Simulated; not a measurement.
# Charge transition levels of C started on a N site next to a N vacancy in wurtzite AlN

Supercell of 95 atoms (a = 9.341 Å, b = 10.787 Å, c = 9.967 Å, α = 90.00°, β = 90.00°, γ = 90.00°), the single k point (¼, ¼, ¼) without its symmetry partners, the program with PAW and plane waves, without spin–orbit coupling. Each charge state was relaxed with PBEsol; other functionals are single points on PBEsol atoms; where several starts ran, each row takes the lowest. The valence top and gap of the host come from its small cell on a dense mesh, with the band extrema sought between the mesh points, lined up by the mean potential. Energies hold the monopole and alignment terms (assumed dielectric constant 8.5) and put the Fermi level at the host's valence top.

PBEsol (host gap 4.09 eV):

```csv
charge,energy less that of q = +2 (eV),moment (μB),nearest atoms to the placed atom or the middle of the vacant sites (Å)
+2,0.000,0 (no spin),"Al 1.87, Al 1.89, Al 1.95, Al 1.95"
+1,0.661,1.0,"Al 1.89, Al 1.89, Al 1.93, Al 1.93"
0,1.461,0 (no spin),"Al 1.89, Al 1.89, Al 1.91, Al 1.91"
−1,5.202,1.0,"Al 1.90, Al 1.92, Al 1.92, Al 1.93"
```

Question: Where do the PBEsol transition levels lie? A level (q/q′) is [E(q′) − E(q)]/(q − q′).

Answer: Among the charges computed, from the valence top: (+2/+1) at 0.66 eV; (+1/0) at 0.80 eV; (0/−1) at 3.74 eV.

HSE06 (host gap 5.54 eV):

```
charge  energy less that of q = +2 (eV)  moment (μB)  nearest atoms to the placed atom or the middle of the vacant sites (Å)
    +2                            0.000  0 (no spin)                                      Al 1.87, Al 1.89, Al 1.95, Al 1.95
    +1                            1.427          1.0                                      Al 1.89, Al 1.89, Al 1.93, Al 1.93
     0                            3.058  0 (no spin)                                      Al 1.89, Al 1.89, Al 1.91, Al 1.91
    −1                            7.706          1.0                                      Al 1.90, Al 1.92, Al 1.92, Al 1.93
```

Question: Where do the HSE06 transition levels lie? A level (q/q′) is [E(q′) − E(q)]/(q − q′).

Answer: Among the charges computed, from the valence top: (+2/+1) at 1.43 eV; (+1/0) at 1.63 eV; (0/−1) at 4.65 eV.

Question: By HSE06 the formation energies against the elements at the valence top are 4.91 eV (q = +2), 6.35 eV (q = +1), 7.98 eV (q = 0), 12.63 eV (q = −1). Which of these states is stable with the Fermi level 4.16 eV above the valence top?

Answer: E(q) + q·E_F gives 13.23 eV (q = +2), 10.51 eV (q = +1), 7.98 eV (q = 0), 8.47 eV (q = −1), so q = 0.

Each state relaxed from few starts and may have missed a lower structure; the structure can change with the charge, also beyond the atoms listed.

The alignment term reaches 0.40 eV here, and the levels are uncertain by a good part of that.

Timing: 15 of the runs behind this needed 0.7 s to 16 min of wall time each (median 1.8 min), on 2 to 8 threads of Arm Neoverse V2 (where recorded), plus one NVIDIA GB300 GPU for 2 of the runs. Of these: PBEsol single point (3 runs), 0.7 to 31 s each on 7 to 8 threads, plus one NVIDIA GB300 GPU for one of the runs; PBEsol relaxation (3 runs, 95 atoms), 45 s to 2.4 min each on 7 threads; HSE06 single point (8 runs), 11 s to 16 min each on 2 to 8 threads, plus one NVIDIA GB300 GPU for one of the runs. Launch command of the longest: `dft run in.yaml --threads 7 --pin off --max-ram 13300MiB --runs-dir r --events-out ev --progress --plain`. This isn't a like-for-like benchmark. Some machines were shared, so the times are rough. The program was a development build.
